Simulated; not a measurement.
Theory: DFT PBE, scalar-relativistic, plane waves, PAW. All cells share a 420 eV cutoff and Γ-centred k meshes spaced at most about 0.3 Å⁻¹ (about 0.25 or finer for metals, 2π included). No spin polarisation in the final relaxations.

Temperature and zero-point effects are left out. All come from trial cells, and lower structures may exist.

Problem. These unrelaxed guesses for BeS2 are each relaxed within their symmetry. Order them by the energy at which they end, lowest first.
A.

Space group I4/mcm (No. 140). a = 6.140 Å, b = 6.140 Å, c = 5.084 Å, α = 90.00°, β = 90.00°, γ = 90.00°
```
atom  site  symmetry       x       y       z
  Be    4a       422  0.0000  0.0000  0.2500
   S    8h      m.2m  0.1605  0.6605  0.0000
```

B.

Space group R3m:H (No. 160). a = 3.178 Å, b = 3.178 Å, c = 18.280 Å, α = 90.00°, β = 90.00°, γ = 120.00°
| atom | site | symmetry | x | y | z |
| --- | --- | --- | --- | --- | --- |
| Be | 3a | 3m | 0.0000 | 0.0000 | 0.3325 |
| S | 3a | 3m | 0.3333 | 0.6667 | 0.2495 |
| S | 3a | 3m | 0.6667 | 0.3333 | 0.0823 |

Solution. B (ends in R3m, 3R molybdenite type, 0 meV/atom), A (ends in I4/mcm, 213 meV/atom).

Weakly bound directions are ill-defined at this level, which has no dispersion term (R3m), and this can change margins and order among such cells. Cells relaxed within their symmetry can be saddle points. Some structure types and database cells were kept out of the candidates from the start, so a known form may be missing.

Timing: of two of the runs behind this (PBE cell relaxation; inputs of 3 to 6 atoms), the shorter needed 41 s of wall time and the longer 3.2 min, on one thread of Intel Xeon Platinum 8259CL (Skylake/Cascade Lake). Launch command: `dft run input.yaml --threads 1 --pin off --max-ram 2560MiB --backend cpu --events-out ev --progress --plain --runs-dir out`. The hosts were shared, so the times are rough. The program was a development build.
